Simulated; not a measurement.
## Pb, beta-Sn type: geometry optimisation

The calculation used DFT, PBEsol, plane waves (420 eV) with PAW, scalar-relativistic. (PAW data from PBE, frozen cores regenerated.)

k-point mesh 11×11×7, Fermi-Dirac smearing 0.1 eV, no spin polarisation. Cell and atoms relax.

Starting structure:

```yaml
crystal:
  lattice:
    - [-3.07811, 3.07811, 1.68065]
    - [3.07811, -3.07811, 1.68065]
    - [3.07811, 3.07811, -1.68065]
  atoms:
    - { symbol: Pb, position: [0.00000, 0.00000, 0.00000] }
    - { symbol: Pb, position: [0.75000, 0.25000, 0.50000] }
```

**Question.** What cell does the relaxation end in?

**Answer.** C2/c with a = 3.303 Å, b = 8.594 Å, c = 4.634 Å, β = 108.42°; 31.20 Å³ per atom against 31.85 at the start (-2.0 %).

The cell has left the beta-Sn structure type; it ends in C2/c.

**Question.** How much energy does the relaxation gain?

**Answer.** 3.8 meV per atom.

The k-point mesh keeps fewer symmetry operations than the starting structure has, so the cell can leave it.

The PBEsol relaxation behind this (2 atoms in its input) took 38 s of wall time on 2 threads of Arm Neoverse V1. The host was shared, and the program was a development build.
